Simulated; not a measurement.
# What strain does to CdO (wurtzite)

CdO (wurtzite), relaxed with r2SCAN in a plane-wave code. Space group P6_3mc (No. 186), hexagonal; conventional cell a = 3.650 Å, c = 5.635 Å, 16.25 Å³ an atom. Cd has 4 O at 2.19–2.22 Å; O has 4 Cd at 2.19–2.22 Å.

The axes x, y and z are those of this cell:
```
Cd O
1.0
     3.65007    0.00000    0.00000
    -1.82503    3.16105    0.00000
     0.00000    0.00000    5.63499
Cd O
2 2
Direct
  0.33333 0.66667 0.99052
  0.66667 0.33333 0.49052
  0.33333 0.66667 0.38448
  0.66667 0.33333 0.88448
```

Unstrained: With HSE06 the gap is 1.115 eV and direct, at Γ. Meshes: HSE06 6×6×4. Strains are changes of length per length. After each strain the atoms were relaxed again with r2SCAN within the symmetry that the strain leaves, so tilts or polar shifts that break it weren't tested; points keep the names that they have in the unstrained zone. (Calculated; spin-unpolarised; the phase may be known or hypothetical.)

Changes of the least gap in eV (an overlap counts as a negative gap):
```csv
strain,volume change (%),space group,HSE06
"epitaxial -0.5 % in the xy plane, free normal strain +0.96 %",0.0,P6_3mc,-0.008
"epitaxial +1.5 % in the xy plane, free normal strain -3.81 %",-0.9,P6_3mc,+0.028
uniaxial +1.0 % along x,+1.0,Cmc2_1,-0.009
isotropic +2.5 % on every length,+7.7,P6_3mc,-0.032
```

Epitaxial -0.5 % in the xy plane, free normal strain +0.96 %. HSE06: the gap goes from 1.115 to 1.107 eV (-0.008 eV); with HSE06 the top three valence levels at Γ, grouped 2+1 from the top over 174 meV, become 2+1 over 145 meV.

Epitaxial +1.5 % in the xy plane, free normal strain -3.81 %. HSE06: the gap goes from 1.115 to 1.143 eV (+0.028 eV).

Uniaxial +1.0 % along x, other directions held. HSE06: the gap goes from 1.115 to 1.106 eV (-0.009 eV).

Isotropic +2.5 % on every length. HSE06: the gap goes from 1.115 to 1.083 eV (-0.032 eV); with HSE06 the top three valence levels at Γ, grouped 2+1 from the top over 174 meV, become 2+1 over 93 meV. For HSE06, dE_g/d ln V = -0.4 eV over this step.

Spin-orbit coupling is left out.

The meshes of the hybrids are coarse, so their gaps aren't converged to the digits shown.

The splittings at Γ are without spin-orbit coupling, which regroups them where it is of like size or larger.

Cost: 5 timed runs behind this (HSE06 single point; inputs of 4 atoms) took 94 s to 2.4 min of wall time each (median 1.9 min), on 4 threads of Arm Neoverse N1. Launch command: `dft run input.yaml --threads 4 --pin off --max-ram 4608MiB --backend cpu --events-out ev --progress --plain --runs-dir out`. The hosts were shared with other jobs. The program was a development build.
